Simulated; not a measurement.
Level of theory: DFT PBE, scalar-relativistic, plane waves, PAW. All cells share a 420 eV cutoff and Γ-centred k meshes spaced at most about 0.3 Å⁻¹ (about 0.25 or finer for metals, 2π included). No spin polarisation.

These are static total energies at zero pressure.

Compare these two cells of HfMg₃Cu, each relaxed at this level.

A.

```xyz
5
Lattice="4.7541 0.0000 0.0000 0.0000 4.7541 0.0000 0.0000 0.0000 4.7541" Properties=species:S:1:pos:R:3 pbc="T T T"
Mg    2.3770    0.0000    0.0000
Mg    0.0000    0.0000    2.3770
Mg    0.0000    2.3770    0.0000
Hf    2.3770    2.3770    2.3770
Cu    0.0000    0.0000    0.0000
```

B.

```xyz
5
Lattice="3.6439 0.0000 0.0000 0.0000 3.6439 0.0000 0.0000 0.0000 8.3869" Properties=species:S:1:pos:R:3 pbc="T T T"
Mg    1.8220    1.8220    4.1935
Mg    0.0000    0.0000    2.4801
Mg    0.0000    0.0000    5.9068
Hf    1.8220    1.8220    0.0000
Cu    0.0000    0.0000    0.0000
```

Question: Which would you expect to be lower, and how large is the difference?

Answer: B is lower, by 190 meV/atom. A has the antiperovskite type, space group Pm-3m (No. 221), 21.5 Å³/atom and no gap on its mesh; B has space group P4/mmm (No. 123), 22.3 Å³/atom and no gap. Counting all near atoms (those within 1.25 times the shortest distance at each site; a plus sign parts nearer from farther groups; a slash parts the counts of unlike sites), A has Hf 12+8, Mg 2, Cu 6 and B has Hf 4, Mg 1+4/8+4, Cu 6. The lower one is the more open, so pressure narrows the difference. Even the lower one lies +0.24 eV/atom against the reference forms of the elements (uncorrected), so neither is stable at this level. Both come from invented guesses.

Spin–orbit coupling, which can matter for Hf, is left out. Cells relaxed within their symmetry can be saddle points.
